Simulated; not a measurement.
All numbers below come from DFT PBE, scalar-relativistic, plane waves, PAW. Settings: cutoff 420 eV, Γ-centred meshes spaced at most about 0.3 Å⁻¹ (2π included), Gaussian smearing. No spin polarisation.

These are static total energies at zero pressure.

Compare these two cells of Mg₂CdO₃, each relaxed at this level.

A.

Space group I4/mmm (No. 139). a = 3.176 Å, b = 3.176 Å, c = 13.358 Å, α = 90.00°, β = 90.00°, γ = 90.00°
```json
{"atom": "Mg", "site": "4e", "symmetry": "4mm", "x": "0.5000", "y": "0.5000", "z": "0.3298"}
{"atom": "Cd", "site": "2b", "symmetry": "4/mmm", "x": "0.5000", "y": "0.5000", "z": "0.0000"}
{"atom": "O", "site": "2a", "symmetry": "4/mmm", "x": "0.0000", "y": "0.0000", "z": "0.0000"}
{"atom": "O", "site": "4e", "symmetry": "4mm", "x": "0.5000", "y": "0.5000", "z": "0.1749"}
```

B.

Space group P-3m1 (No. 164). a = 3.118 Å, b = 3.118 Å, c = 7.786 Å, α = 90.00°, β = 90.00°, γ = 120.00°
| atom | site | symmetry | x | y | z |
| --- | --- | --- | --- | --- | --- |
| Mg | 2d | 3m. | 0.3333 | 0.6667 | 0.3437 |
| Cd | 1a | -3m. | 0.0000 | 0.0000 | 0.0000 |
| O | 2d | 3m. | 0.6667 | 0.3333 | 0.1950 |
| O | 1b | -3m. | 0.0000 | 0.0000 | 0.5000 |

Task: Which would you expect to be lower, and how large is the difference?

Result: B is lower, by 59 meV/atom. A has Mg and Cd ordered on rock salt sites, space group I4/mmm (No. 139), 11.2 Å³/atom and a gap of 1.13 eV on its mesh; B has Mg and Cd ordered on rock salt sites, space group P-3m1 (No. 164), 10.9 Å³/atom and a gap of 1.95 eV. In A, Mg is surrounded by 1 O at 2.07 Å and 5 O at 2.25–2.27 Å; Cd is surrounded by 6 O at 2.25–2.34 Å; O on a site of symmetry 4/mmm is surrounded by 4 Cd at 2.25 Å and 2 Mg at 2.27 Å; 1 more site not described. In B, Mg has 6 O at 2.14–2.17 Å; around Cd lie 6 O at 2.36 Å; O on a site of symmetry 3m has 3 Mg at 2.14 Å and 3 Cd at 2.36 Å; 1 more site not described. Both come from invented guesses. Shaken at random and relaxed again, B came back. The lowest form computed isn't among them: it has Mg and Cd ordered on wurtzite sites, space group Cmc2_1 (No. 36), 13.5 Å³/atom and lies 8 meV/atom below the best shown. Checks on B: no imaginary mode on a 3×3×1 q mesh.

Kohn–Sham gaps at this level usually fall short of measured ones. Cells without such a test can be saddle points. Some structure types and database cells were kept out of the candidates from the start, so a known form may be missing.
